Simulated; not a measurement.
# Structure optimisation: arsenic, hcp

Theory: DFT, BLYP, plane waves (420 eV) with PAW, scalar-relativistic. (PAW data from PBE, frozen cores regenerated.)

k-point mesh 12×12×7, Fermi-Dirac smearing 0.1 eV, no spin polarisation. Cell and atoms relax.

Starting structure:

```
CELL_PARAMETERS angstrom
2.95798 0.00000 0.00000
-1.47899 2.56169 0.00000
0.00000 0.00000 4.83038
ATOMIC_POSITIONS crystal
As 0.33333 0.66667 0.25000
As 0.66667 0.33333 0.75000
```

Question: What cell does the relaxation end in?

Answer: P6_3/mmc with a = 3.017 Å, c = 5.445 Å (c/a = 1.805); 21.46 Å³ per atom against 18.30 at the start (17.3 %).

Question: How much energy does the relaxation gain?

Answer: 126.5 meV per atom.

Path of the relaxation (the plane waves are chosen anew near the end, which can shift the energy a little):

```csv
step,E − E(final) (meV/atom),V (Å³/atom),P (GPa),max force (eV/Å)
0,126.53,18.301,13.03,0.000
1,21.52,21.059,0.69,0.000
2,20.02,21.250,0.16,0.000
3,11.12,22.004,-1.85,0.000
4,10.39,22.300,-2.39,0.000
5,3.29,21.697,-0.90,0.000
6,2.32,21.415,-0.05,0.000
7,2.32,21.402,0.00,0.000
8,0.09,21.402,0.15,0.000
9,0.01,21.461,0.01,0.000
10,0.00,21.461,0.01,0.000
```

The BLYP relaxation behind this (2 atoms in its input) took 12 s on 2 threads (processor not recorded). The program was a development build.
